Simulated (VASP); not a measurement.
Runs of VASP 6.6.1 on AlN. The cell holds a slab with vacuum, 4 atoms: a = 3.121 Å, b = 3.121 Å, c = 17.500 Å, α = 90.00°, β = 90.00°, γ = 120.00°. The cell was built by a generator and needn't be a form met in nature.

| cell | gap on the mesh (eV) | largest force (eV/Å) |
| --- | --- | --- |
| upper layer slid by (0/6, 0/6) of the cell | 2.52 | (b) |
| upper layer slid by (1/6, 2/6) of the cell | 2.50 | 0.11 |
| upper layer slid by (2/6, 1/6) of the cell | 2.44 | 0.09 |
| upper layer slid by (0/6, 1/6) of the cell | (a) | 0.09 |

Alike in all rows: task single point; level PBE+D3(BJ); potentials or basis VASP PAW PBE potentials, release 64 (Al, N); no spin polarisation; k mesh 9 × 9 × 1; cutoff (eV) 520; smearing gaussian 0.05 eV.

Problem. Fill in the values left out.

Solution. (a) 2.48; (b) 0.08.

A k mesh can miss the band edges.

Cost: 4 timed runs behind this (PBE+D3(BJ) single point; inputs of 4 atoms) needed 61 s to 3.1 min of wall time each, on one MPI rank of AMD EPYC 7R13 (Zen 3). Launch command: `mpirun -np 1 vasp_std > vasp.out`. The hosts were shared with other jobs.
